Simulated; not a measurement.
# Equation of state of RbH

```
Rb H
1.0
     3.62192    0.00000    0.00000
     0.00000    3.62192    0.00000
     0.00000    0.00000    3.62192
Rb H
1 1
Cartesian
  0.0000 0.0000 0.0000
  1.8110 1.8110 1.8110
```

The cell was built from the CsCl type and relaxed in the same program, and has space group Pm-3m; it needn't be a known or the stable phase.

Levels of theory: DFT, PBE, all-electron LAPW, scalar-relativistic; DFT, PBE, PAW with the program's default frozen-core files, scalar-relativistic.

For LAPW: a Γ-centred 11×11×11 k mesh, Fermi–Dirac smearing of 0.08 eV, basis error target 0.5 meV/atom, no spin polarisation. PAW takes a cutoff of 420 eV at this cell. The runs share mesh, smearing and spin set-up. Plane-wave (PAW) pressures include the program's estimate of the Pulay term.

The cell above is scaled evenly, with fractional coordinates and shape held.

```json
{"V/V(cell)": "0.9600", "V (Å³/atom)": "22.807", "P, LAPW (GPa)": "0.57", "P, PAW (GPa)": "0.57", "gap on the k mesh, LAPW (eV)": "2.58"}
{"V/V(cell)": "0.9800", "V (Å³/atom)": "23.282", "P, LAPW (GPa)": "0.26", "P, PAW (GPa)": "0.26", "gap on the k mesh, LAPW (eV)": "2.54"}
{"V/V(cell)": "1.0000", "V (Å³/atom)": "23.757", "P, LAPW (GPa)": "-0.02", "P, PAW (GPa)": "-0.02", "gap on the k mesh, LAPW (eV)": "2.51"}
{"V/V(cell)": "1.0200", "V (Å³/atom)": "24.232", "P, LAPW (GPa)": "-0.27", "P, PAW (GPa)": "-0.27", "gap on the k mesh, LAPW (eV)": "2.47"}
{"V/V(cell)": "1.0400", "V (Å³/atom)": "24.707", "P, LAPW (GPa)": "?", "P, PAW (GPa)": "?", "gap on the k mesh, LAPW (eV)": "?"}
```

Task: Fill in the row V/V(cell) = 1.0400.

Result: P, LAPW (GPa) = -0.50, P, PAW (GPa) = -0.50, gap on the k mesh, LAPW (eV) = 2.44.

Task: What do Birch–Murnaghan fits to the pressures give?

Result: LAPW: V0 = 23.72 Å³/atom, B0 = 13 GPa, B0′ = 4.1; PAW: V0 = 23.73 Å³/atom, B0 = 13 GPa, B0′ = 4.1.

PAW's V0 lies 0.03 % from the all-electron value and its B0 0.0 %. Symmetry fixes shape and coordinates here, so this is the relaxed modulus.

Timing: 10 timed runs behind this (inputs of 2 atoms) needed 2.4 to 16 s of wall time each (median 4.7 s), on one thread of Intel Xeon Platinum 8259CL (Skylake/Cascade Lake). Launch command: `dft run input.yaml --threads 1 --pin off --max-ram 2048MiB --backend cpu --events-out ev --progress --plain --runs-dir out`. The hosts were shared, and the program was a development build.
